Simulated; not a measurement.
# B6O: the cost of one run

Method: DFT PBE, scalar-relativistic, plane waves, PAW.

1 further run of the same task is left out (it didn't finish).

**1. The structure to begin with**

It takes space group P6_3/mmc (No. 194, hexagonal). The conventional cell has a = 5.084 Å, b = 5.084 Å, c = 6.507 Å, α = 90.00°, β = 90.00°, γ = 120.00°. Around B (site symmetry 2) lie 3 B at 1.66 to 1.71 Å. Around O (site symmetry -6m2) lie 12 B at 2.34 Å.

As a file:

```
B O
1.0
     5.08417    0.00000    0.00000
    -2.54208    4.40302    0.00000
     0.00000    0.00000    6.50715
B O
12 2
Direct
  0.33680 0.00000 0.00000
  0.66320 0.00000 0.00000
  0.00000 0.33680 0.00000
  0.66320 0.00000 0.50000
  0.00000 0.66320 0.00000
  0.33680 0.00000 0.50000
  0.66320 0.66320 0.00000
  0.00000 0.66320 0.50000
  0.33680 0.33680 0.00000
  0.00000 0.33680 0.50000
  0.33680 0.33680 0.50000
  0.66320 0.66320 0.50000
  0.33333 0.66667 0.25000
  0.66667 0.33333 0.75000
```

It is the end of an earlier relaxation with the same method, from a database cell with other species swapped in; it is a trial structure. At a tolerance of 0.05 Å it has space group P6_3/mmc (No. 194); it has 10.40 Å³/atom, an uncorrected energy of +1.08 eV/atom over the elements.

**2. Bands, states and charges**

input.yaml

```yaml
crystal:
  lattice:
    - [5.0841668569, 0.0, 0.0]
    - [-2.5420834284, 4.4030176552, 0.0]
    - [0.0, 0.0, 6.5071505356]
  atoms:
    - { symbol: B, position: [0.3367979122, 0.0, 0.0] }
    - { symbol: B, position: [0.6632020878, 0.0, 0.0] }
    - { symbol: B, position: [0.0, 0.3367979122, 0.0] }
    - { symbol: B, position: [0.6632020878, 0.0, 0.5] }
    - { symbol: B, position: [0.0, 0.6632020878, 0.0] }
    - { symbol: B, position: [0.3367979122, 0.0, 0.5] }
    - { symbol: B, position: [0.6632020878, 0.6632020878, 0.0] }
    - { symbol: B, position: [0.0, 0.6632020878, 0.5] }
    - { symbol: B, position: [0.3367979122, 0.3367979122, 0.0] }
    - { symbol: B, position: [0.0, 0.3367979122, 0.5] }
    - { symbol: B, position: [0.3367979122, 0.3367979122, 0.5] }
    - { symbol: B, position: [0.6632020878, 0.6632020878, 0.5] }
    - { symbol: O, position: [0.3333333333, 0.6666666667, 0.25] }
    - { symbol: O, position: [0.6666666667, 0.3333333333, 0.75] }
basis:
  ecutwfc: 420
kpoints:
  mp_grid: { grid: [12, 12, 6] }
  band_path:
    path:
      - [[0.0, 0.0, 0.0], [0.5, 0.0, 0.0], [0.33333333, 0.33333333, 0.0], [0.0, 0.0, 0.0], [0.0, 0.0, 0.5], [0.5, 0.0, 0.5], [0.33333333, 0.33333333, 0.5], [0.0, 0.0, 0.5]]
      - [[0.5, 0.0, 0.5], [0.5, 0.0, 0.0]]
      - [[0.33333333, 0.33333333, 0.5], [0.33333333, 0.33333333, 0.0]]
    npoints: 10
hamiltonian:
  xc: pbe
scf:
  occupations: { method: gaussian, width: 0.1 }
  n_extra_bands: 35
output:
  forces: true
  stress: true
  eigenvalues: true
  populations: true
  dos: { projected: true, de: 0.02, nscf_kmesh: { grid: [15, 15, 8] } }
  bader: false
  write_density: true
  write_potential: true
  elf: true
  volumetric_format: npy
```

Started as:

```
> dft run input.yaml --threads 1 --pin off --max-ram 2048MiB --backend cpu --events-out ev --progress --plain --runs-dir out
```

What time and memory should one allow on 1 thread of Arm Neoverse V2, shared host?

About 96 s, with a peak of 0.9 GiB.
